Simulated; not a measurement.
# SrTe in the WC-type structure

Computed with an electronic-structure code (plane waves, PAW, 500 eV cutoff): r²SCAN, scalar-relativistic, no spin polarisation, Γ-centred 6×6×6 mesh, 0.05 eV Gaussian smearing; PAW files: the program's generated set soft_2.

```
Sr Te
1.0
     4.58193    0.00000    0.00000
    -2.29096    3.96807    0.00000
     0.00000    0.00000    4.21303
Sr Te
1 1
Direct
  0.00000 0.00000 0.00000
  0.66667 0.33333 0.50000
```

This is a trial structure: the heavier alkaline earths' oxides and chalcogenides take the rock-salt structure.

Cell and atoms are those of this level's equilibrium.

Elastic constants come from the stress of slightly strained cells with relaxed atoms, in GPa, Voigt order xx, yy, zz, yz, xz, xy in the Cartesian frame of the vectors above.

```
54.0 23.9 13.0  0.0  0.0  0.0
23.9 54.0 13.0  0.0  0.0  0.0
13.0 13.0 95.9  0.0  0.0  0.0
 0.0  0.0  0.0 15.5  0.0  0.0
 0.0  0.0  0.0  0.0 15.5  0.0
 0.0  0.0  0.0  0.0  0.0 15.1
```

Q: Work out the Voigt, Reuss and Hill moduli.

A: Voigt: K = (C11 + C22 + C33 + 2(C12 + C13 + C23))/9 = 34 GPa, G = (C11 + C22 + C33 − C12 − C13 − C23 + 3(C44 + C55 + C66))/15 = 19.5 GPa. Reuss, from the compliances S = C⁻¹: K = 33 GPa, G = 17.2 GPa. Hill means: K = 33 GPa, G = 18.4 GPa.

Q: And Young's modulus, Poisson's ratio, Pugh's ratio and the anisotropy?

A: E = 9KG/(3K + G) = 47 GPa, ν = (3K − 2G)/(6K + 2G) = 0.27, K/G = 1.81 (over the 1.75 that Pugh's rule, made for metals, takes as the line between brittle and ductile), universal anisotropy index 5G_V/G_R + K_V/K_R − 6 = 0.68. The eigenvalues of C are 15.1, 15.5, 15.5, 30, 66, 107 GPa, all positive.

Q: What sound velocities and Debye temperature follow for a polycrystal?

A: With a density of 4.666 g/cm³ (mean mass 107.6 u, 38.30 Å³/atom), K = 33.3 and G = 18.36 GPa from the unrounded constants, v_l = √((K + 4G/3)/ρ) = 3520 m/s and v_t = √(G/ρ) = 1980 m/s. The mean [(1/v_l³ + 2/v_t³)/3]^(−1/3) is 2210 m/s, and θ_D = (ħ/k_B)(6π²/V)^(1/3) v_m ≈ 190 K, with V the volume an atom. This is the low-temperature, elastic estimate.

The equation of state, an independent route, gives B0 = 33 GPa; its match is the Reuss value, 33 GPa, which holds for uniform pressure.

Run time: 120 s on 2 threads of Arm Neoverse V1 (shared host), peak memory 0.63 GiB.

For elements this heavy, spin–orbit coupling would shift levels and gaps; it isn't included here.
